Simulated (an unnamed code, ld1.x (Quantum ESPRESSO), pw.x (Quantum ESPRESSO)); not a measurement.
# Equation-of-state test of one ultrasoft potential (silicon)

* Element: silicon
* Generator: ld1.x (Quantum ESPRESSO) 7.5
* Type: ultrasoft
* Functional: PBEsol
* Relativity: scalar-relativistic
* Frozen core: [Ne]
* Valence charge: 4
* Reference configuration: 3s2 3p2
* Partial waves: 3s (bound): rcut 1.46, rcutus 1.58 bohr; 3s channel at -0.3 Ry: rcut 1.46, rcutus 1.58 bohr; 3p (bound): rcut 1.72, rcutus 1.90 bohr; 3p channel at 1.5 Ry: rcut 1.72, rcutus 1.90 bohr
* Local potential: all-electron potential smoothed inside 1.64 bohr (lloc = -2)
* Core correction: Bessel-smoothed model core, default radius (core density twice the valence density)
* Augmentation charge: PSQ, radius 1.14 bohr

Atomic tests: cutoffs needed: 12 Ry and 18 Ry (the cutoffs (Ry, on a coarse ladder) from which the occupation-weighted sum of valence levels, in a spherical-Bessel basis at the reference potential, stays within 10 and 1 mRy of its value at 400 Ry); ghost test: no extra level below or beside the all-electron valence levels (s, p, d, f tested) (spherical-Bessel basis up to 400 Ry, 20 bohr box); largest excitation error: -38 meV (all-electron minus pseudo) for 3s1 3p0, out of 7 test configurations.

Crystal test: fcc Si in pw.x 7.5, no spin, 15³ k-points, Fermi–Dirac smearing 0.01 Ry, cutoffs 40/320 Ry. The reference is all-electron LAPW (unnamed code) with the same functional, mesh and smearing; V0 and B0 come from Birch–Murnaghan fits to the pressures at five volumes. Errors are pseudo minus all-electron; Δ is the rms difference of the E(V) curves that follow from these fits, minima aligned, over ±6 % about the mean V0. Mesh and smearing are coarse, so the numbers serve the comparison and aren't converged zero-temperature values; the lattice is a test structure that the element need not adopt.

All-electron: a0 = 3.832 Å (V0 = 14.07 Å³/atom), B0 = 91.1 GPa.

Task: How far does the potential miss the all-electron equation of state?

Result: mean pressure error (GPa): +8.22. The pressure does not cross zero within the volumes sampled, so no fit is given. This is a poor potential for the solid. The atomic tests give no hint of an error of this size, and its cause was not traced.

| V (Å³/atom) | P all-electron (GPa) | P pseudo (GPa) |
| --- | --- | --- |
| 13.301 | 5.73 | 15.43 |
| 13.651 | 2.91 | 11.79 |
| 14.001 | 0.43 | 8.58 |
| 14.351 | -1.75 | 5.73 |
| 14.701 | -3.67 | 3.21 |

Task: At the middle volume, how do free energy and pressure move when the wave cutoff is lowered (ecutrho held at 320 Ry)?

Result:

```json
{"cutoff (Ry)": "18", "shift of F (meV/atom)": "+10.5", "shift of P (GPa)": "-0.25"}
{"cutoff (Ry)": "24", "shift of F (meV/atom)": "+5.2", "shift of P (GPa)": "-0.11"}
{"cutoff (Ry)": "32", "shift of F (meV/atom)": "+0.9", "shift of P (GPa)": "-0.06"}
```

The run at the middle volume (120 k-points, 6 iterations) took about 4 s on one core of a shared host (AMD EPYC 9R45 96-Core Processor, 96 threads, 376 GiB, load 74).
